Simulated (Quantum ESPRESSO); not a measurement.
# 2H-MoTe2, 2 layers, AA' stacking, stepped through the field along the normal, part 2 of 4

Wanted: a table for 2H-MoTe2, 2 layers, AA' stacking against the field along the normal, and what can be fitted to it.

Quantum ESPRESSO 7.5; plane-wave DFT, PBE, GBRV ultrasoft pseudopotentials.

So far. Step 2 (Relaxing cell and ions of the reference):  The last row is no step: it is a fresh SCF in the final cell with a new plane-wave basis, +0 meV from the row before.

## 3. SCF with pw.x, 0 V/Å

The self-consistent run of this member.

Level of this step: plane-wave DFT, PBE, GBRV ultrasoft pseudopotentials (Quantum ESPRESSO 7.5).

The input, m0.scf.in:

```
&control
  prefix = 'm0.scf'
  outdir = './out'
  pseudo_dir = './pseudo'
  calculation = 'scf'
  tprnfor = .true.
  tefield = .true.
  dipfield = .true.
/
&system
  ibrav = 0
  nat = 6
  ntyp = 2
  ecutwfc = 40
  ecutrho = 200
  occupations = 'smearing'
  smearing = 'fd'
  degauss = 0.002
  edir = 3
  emaxpos = 0.97
  eopreg = 0.04
  eamp = 0.0
  nbnd = 32
/
&electrons
  conv_thr = 1e-09
  mixing_beta = 0.4
  electron_maxstep = 120
  mixing_mode = 'plain'
/
ATOMIC_SPECIES
  Te  127.6000  te_pbe_v1.uspp.F.UPF
  Mo  95.9500  mo_pbe_v1.uspp.F.UPF
CELL_PARAMETERS angstrom
  3.51735998500000 0.00000000000000 0.00000000000000
  -1.75867999300000 3.04612310200000 0.00000000000000
  0.00000000000000 0.00000000000000 27.74820526100000
ATOMIC_POSITIONS crystal
  Te  0.333333333300 0.666666666700 0.310259039400
  Mo  0.000000000000 0.000000000000 0.375807444800
  Te  0.333333333300 0.666666666700 0.441448365900
  Te  0.000000000000 0.000000000000 0.558551634100
  Mo  0.333333333300 0.666666666700 0.624192555200
  Te  0.000000000000 0.000000000000 0.689740960600
K_POINTS automatic
  12 12 1 0 0 0
```

Launch:

```bash
$ OMP_NUM_THREADS=1 mpirun -n 4 pw.x -nk 4 -in m0.scf.in > m0.scf.out
```

Log:

```text
[banner, memory and clock lines left out]
Program PWSCF v.7.5 starts
[citation notice left out]

[...]
bravais-lattice index     =            0
     lattice parameter (alat)  =       6.6468  a.u.
     unit-cell volume          =    2006.2995 (a.u.)^3
     number of atoms/cell      =            6
     number of atomic types    =            2
     number of electrons       =        52.00
     number of Kohn-Sham states=           32
     kinetic-energy cutoff     =      40.0000  Ry
     charge density cutoff     =     200.0000  Ry
     scf convergence threshold =      1.0E-09
     mixing beta               =       0.4000
     number of iterations used =            8  plain     mixing
     Exchange-correlation= SLA  PW   PBE  PBE
                           (   1   4   3   4   0   0   0)

[...]
PseudoPot. # 1 for Te read from file:
     ./pseudo/te_pbe_v1.uspp.F.UPF
     Pseudo is Ultrasoft + core correction, Zval =  6.0
     Generated by new atomic code, or converted to UPF format
     Using radial grid of  891 points,  5 beta functions with:
                l(1) =   0
                l(2) =   0
                l(3) =   1
                l(4) =   1
                l(5) =   2
     Q(r) pseudized with  6 coefficients,  rinner =    1.800   1.800   1.800
                                                       1.800   1.800

     PseudoPot. # 2 for Mo read from file:
     ./pseudo/mo_pbe_v1.uspp.F.UPF
     Pseudo is Ultrasoft + core correction, Zval = 14.0
     Generated by new atomic code, or converted to UPF format
     Using radial grid of  889 points,  6 beta functions with:
                l(1) =   0
                l(2) =   0
                l(3) =   1
                l(4) =   1
                l(5) =   2
                l(6) =   2
     Q(r) pseudized with  6 coefficients,  rinner =    1.000   1.000   1.000
                                                       1.000   1.000

     atomic species   valence    mass     pseudopotential
     Te                6.00   127.60000     Te( 1.00)
     Mo               14.00    95.95000     Mo( 1.00)

     No symmetry found

[...]
number of k points=    74  Fermi-Dirac smearing, width (Ry)=  0.0020
[...]
Dense  grid:    95499 G-vectors     FFT dimensions: (  30,  30, 240)

     Smooth grid:    68665 G-vectors     FFT dimensions: (  27,  27, 216)

     Initial potential from superposition of free atoms

     starting charge      51.9970, renormalised to      52.0000

     negative rho (up, down):  3.056E-03 0.000E+00

     Adding external electric field

     Computed dipole along edir(3) :
        Dipole               -0.0000 Ry au,         -0.0000 Debye
        Dipole field         -0.0000 Ry au,

        Potential amp.        0.0000 Ry
        Total length         50.3390 bohr

     Starting wfcs are   42 randomized atomic wfcs

     per-process dynamical memory:   139.3 Mb

     Self-consistent Calculation

     iteration #  1     ecut=    40.00 Ry     beta= 0.40
     Davidson diagonalization with overlap
     ethr =  1.00E-02,  avg # of iterations =  2.0

     negative rho (up, down):  3.128E-03 0.000E+00

     Adding external electric field

     Computed dipole along edir(3) :
        Dipole                0.0000 Ry au,          0.0000 Debye
        Dipole field          0.0000 Ry au,

        Potential amp.       -0.0000 Ry
        Total length         50.3390 bohr

     total energy              =    -384.22427620 Ry
     estimated scf accuracy    <       1.16826671 Ry

     iteration #  2     ecut=    40.00 Ry     beta= 0.40
[...]
negative rho (up, down):  2.919E-03 0.000E+00

[...]
Dipole               -0.0004 Ry au,         -0.0011 Debye
[...]
total energy              =    -384.31211489 Ry
     estimated scf accuracy    <       4.81471889 Ry

     iteration #  3     ecut=    40.00 Ry     beta= 0.40
[...]
negative rho (up, down):  2.928E-03 0.000E+00

[...]
Dipole                0.0004 Ry au,          0.0009 Debye
[...]
total energy              =    -384.76447335 Ry
     estimated scf accuracy    <       0.06200181 Ry

     iteration #  4     ecut=    40.00 Ry     beta= 0.40
[...]
negative rho (up, down):  2.996E-03 0.000E+00

[...]
Dipole               -0.0026 Ry au,         -0.0065 Debye
[...]
total energy              =    -384.76679922 Ry
     estimated scf accuracy    <       0.01675050 Ry

     iteration #  5     ecut=    40.00 Ry     beta= 0.40
[...]
negative rho (up, down):  3.029E-03 0.000E+00

[...]
Dipole                0.0027 Ry au,          0.0069 Debye
[...]
total energy              =    -384.77011103 Ry
     estimated scf accuracy    <       0.05026993 Ry

     iteration #  6     ecut=    40.00 Ry     beta= 0.40
[...]
negative rho (up, down):  3.022E-03 0.000E+00

[...]
Dipole               -0.0217 Ry au,         -0.0550 Debye
[...]
total energy              =    -384.77219667 Ry
     estimated scf accuracy    <       0.00692093 Ry

[...]
iteration # 16     ecut=    40.00 Ry     beta= 0.40
[...]
negative rho (up, down):  3.047E-03 0.000E+00

[...]
Dipole               -0.0000 Ry au,         -0.0001 Debye
[...]
total energy              =    -384.77202158 Ry
     estimated scf accuracy    <          5.3E-09 Ry

     iteration # 17     ecut=    40.00 Ry     beta= 0.40
[...]
negative rho (up, down):  3.047E-03 0.000E+00

[...]
Dipole                0.0000 Ry au,          0.0000 Debye
[...]
total energy              =    -384.77202158 Ry
     estimated scf accuracy    <       0.00000001 Ry

     iteration # 18     ecut=    40.00 Ry     beta= 0.40
[...]
negative rho (up, down):  3.047E-03 0.000E+00

[...]
Dipole                0.0000 Ry au,          0.0000 Debye
[...]
total energy              =    -384.77202158 Ry
     estimated scf accuracy    <          1.3E-09 Ry

     iteration # 19     ecut=    40.00 Ry     beta= 0.40
[...]
negative rho (up, down):  3.047E-03 0.000E+00

[...]
Dipole               -0.0000 Ry au,         -0.0001 Debye
[...]
End of self-consistent calculation

          k = 0.0000 0.0000 0.0000 (  8625 PWs)   bands (ev):

   -58.0995 -58.0995 -32.2609 -32.2609 -32.1253 -32.1253 -32.1253 -32.1253
   -10.2240 -10.0004  -9.3233  -9.0243  -2.8858  -2.1247   0.1236   1.0106
     1.0106   1.0191   1.0191   1.3823   1.7756   1.7756   1.7998   1.7998
     1.9397   2.7857   5.6576   5.6576   5.7596   5.7596   5.9252   5.9252

          k = 0.0000 0.0962 0.0000 (  8615 PWs)   bands (ev):

   -58.0988 -58.0988 -32.2591 -32.2591 -32.1340 -32.1340 -32.1273 -32.1273
   -10.1264  -9.9035  -9.2507  -8.9575  -2.7799  -2.0206   0.0535   0.7812
     0.7992   1.0884   1.0988   1.1011   1.6408   1.6694   1.7497   1.8904
     1.9808   2.7320   5.2850   5.3548   5.4316   5.5057   5.5989   5.8131

[...]
the Fermi energy is     3.1890 ev

!    total energy              =    -384.77202158 Ry
     estimated scf accuracy    <          4.7E-10 Ry
     smearing contrib. (-TS)   =      -0.00000000 Ry
     internal energy E=F+TS    =    -384.77202158 Ry

     The total energy is F=E-TS. E is the sum of the following terms:
     one-electron contribution =   -2413.00480430 Ry
     hartree contribution      =    1213.60050648 Ry
     xc contribution           =     -96.68292378 Ry
     ewald contribution        =     911.31520002 Ry
     electric field correction =       0.00000000 Ry

     convergence has been achieved in  19 iterations

     negative rho (up, down):  3.047E-03 0.000E+00

     Forces acting on atoms (cartesian axes, Ry/au):

     atom    1 type  1   force =    -0.00000000    0.00000000   -0.00587773
     atom    2 type  2   force =     0.00000001   -0.00000003   -0.00187144
     atom    3 type  1   force =     0.00000000   -0.00000000    0.00018692
     atom    4 type  1   force =    -0.00000000    0.00000002   -0.00018568
     atom    5 type  2   force =     0.00000000   -0.00000001    0.00186844
     atom    6 type  1   force =    -0.00000000    0.00000002    0.00587948

     Total force =     0.008728     Total SCF correction =     0.000114

[...]
```

It took 3.7 min on 4 MPI ranks of Arm Neoverse V1, shared host; peak memory 0.86 GiB; 15 min of CPU time.

Numbers from this step:

```
free energy                          : -5235.0900 eV
Fermi energy                         : 3.189 eV
dipole along the normal              : -2.08e-5 e·Å
valence top, on the run's zero       : 2.786 eV
conduction bottom, on the run's zero : 3.646 eV
gap by band count                    : 0.8601 eV
```

## 4. Potential by pp.x, 0 V/Å

plot_num = 11 writes the bare and Hartree potential, from which vacuum levels or, in a crystal, the mean potential are read.

The input, m0.pot.in:

```
&inputpp
  prefix = 'm0.scf'
  outdir = './out'
  filplot = 'm0.pot.dat'
  plot_num = 11
/
```

Launch:

```bash
$ OMP_NUM_THREADS=1 mpirun -n 4 pp.x -in m0.pot.in > m0.pot.out
```

Log:

```text
[banner, memory and clock lines left out]
Program POST-PROC v.7.5 starts

          URL

     ./out/m0.scf.save/

     IMPORTANT: XC functional enforced from input :
     Exchange-correlation= PBE
                           (   1   4   3   4   0   0   0)
     Any further DFT definition will be discarded
     Please, verify this is what you really want

     negative rho (up, down):  3.047E-03 0.000E+00

     Adding external electric field

     Computed dipole along edir(3) :
        Dipole               -0.0000 Ry au,         -0.0001 Debye
        Dipole field         -0.0000 Ry au,

        Potential amp.        0.0000 Ry
        Total length         50.3390 bohr

     Calling punch_plot, plot_num =  11

     Adding external electric field

     Computed dipole along edir(3) :
        Dipole               -0.0000 Ry au,         -0.0001 Debye
        Dipole field         -0.0000 Ry au,

        Potential amp.        0.0000 Ry
        Total length         50.3390 bohr

     Writing data to file  m0.pot.dat
     Message from routine chdens:
     namelist plot not found or invalid, exiting
```

Elapsed: 1.1 s, on 4 MPI ranks; peak memory 0.11 GiB; 3.9 s of CPU time.

This step gave:

```
slope of the potential above                                          : 1.22e-4 eV/Å
upper vacuum line continued to the top atoms, over the valence top    : 4.658 eV
slope of the potential below                                          : -9.11e-5 eV/Å
lower vacuum line continued to the bottom atoms, over the valence top : 4.658 eV
vacuum level at the upper face over the valence top of the mesh       : 4.658 eV
vacuum level at the lower face over the valence top of the mesh       : 4.658 eV
```

The potential energy, planar mean oscillates, so the rows of the table below give means over windows of 1 Å about each position, cut where the curve ends. Its maxima inside the range that stand out by 2 % of the span (Å: eV): 8.6: 21.7, 12.3: 21.8, 13.9: 3.31, 15.5: 21.8, 19.2: 21.7. Its minima: 7.6: 0.690, 10.4: -21.6, 13.2: 0.524, 14.6: 0.524, 17.3: -21.6, 20.1: 0.691.

Electrostatic potential energy of an electron, with the sawtooth; zero at the highest filled level of the SCF mesh. The potential energy, planar mean by z; means over each step:

z (Å), potential energy, planar mean (eV) and a bar from the least value:
```
        0        4.7 ###################
        1        4.7 ###################
        2        4.7 ###################
        3        4.7 ###################
        4        4.7 ###################
        5        4.7 ###################
        6        4.6 ##################
        7        3.6 ##################
        8        8.4 ######################
        9       11.9 ##########################
       10      -12.8 ##
       11       -9.9 #####
       12       14.9 ############################
       13        5.9 ####################
       14        2.6 #################
       15       10.6 ########################
       16        9.2 #######################
       17      -14.6 
       18       -7.5 #######
       19       16.5 ##############################
       20        4.4 ##################
       21        4.1 ##################
       22        4.6 ###################
       23        4.7 ###################
       24        4.7 ###################
       25        4.7 ###################
       26        4.7 ###################
       27        4.7 ###################
```

(Continued in part 3 of 4.)

[Logs are printed without paths, hosts, clocks, repeated set-up lines and the standing remarks that a program may print on its own settings, such as how far it seeks lower states.]

[Hosts, paths, dates, database ids (printed as entryN), source tags and the programs' standing remarks are cut or masked in the printed files.]

[Maps of the electrostatic potential energy from the unnamed code leave out the sawtooth potential of an applied field or a dipole correction, so their vacuum need not be flat; planar profiles and work functions include it.]
